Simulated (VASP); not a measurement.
A run of VASP 6.6.1 is set up as follows.

File INCAR:

```
  ALGO = Fast
  DIPOL = 0.5 0.5 0.500
  EDIFF = 1E-7
  ENCUT = 520
  GGA = PE
  IDIPOL = 3
  ISIF = 2
  ISMEAR = 0
  KPAR = 4
  LASPH = T
  LCHARG = T
  LDIPOL = T
  LREAL = F
  LVACPOTAV = T
  LVHAR = T
  LWAVE = F
  NELM = 100
  PREC = Accurate
  SIGMA = 0.05
```

The input KPOINTS:

```
k-points
0
Gamma
  9 6 1
```

File POSCAR:

```
GaP
1.0
    3.8928208300      0.0000000000      0.0000000000
    0.0000000000      5.5052800000      0.0000000000
    0.0000000000      0.0000000000     30.8327709000
Ga P
6 6
Direct
    0.0000000000      0.0000000000      0.3421792800
    0.5000000000      0.5000000000      0.4053062500
    0.0000000000      0.0000000000      0.4684365100
    0.5000000000      0.5000000000      0.5315634900
    0.0000000000      0.0000000000      0.5946904600
    0.5000000000      0.5000000000      0.6578207200
    0.5000000000      0.2500000000      0.3421792800
    0.0000000000      0.7500000000      0.4053062500
    0.5000000000      0.2500000000      0.4684365100
    0.0000000000      0.7500000000      0.5315634900
    0.5000000000      0.2500000000      0.5946904600
    0.0000000000      0.7500000000      0.6578207200
```

Potentials or basis: VASP PAW PBE potentials, release 64 (Ga_d, P).

The run is started by

```bash
$ cat potpaw_PBE.64/Ga_d/POTCAR potpaw_PBE.64/P/POTCAR > POTCAR
$ mpirun -np 4 vasp_std > vasp.out
```

(1) What does it give for the ionisation potential of the upper face?

(2) Estimate the largest force.

(3) Estimate the band gap on the k mesh.

Results:

(1) 4.98 eV.

(2) 1.877 eV/Å.

(3) 0.68 eV, indirect (least direct gap 0.69 eV).

The VASP run behind this took 10 min on 4 MPI ranks of Intel Xeon Platinum 8488C (Sapphire Rapids). The host was shared with other jobs, which can slow a run.
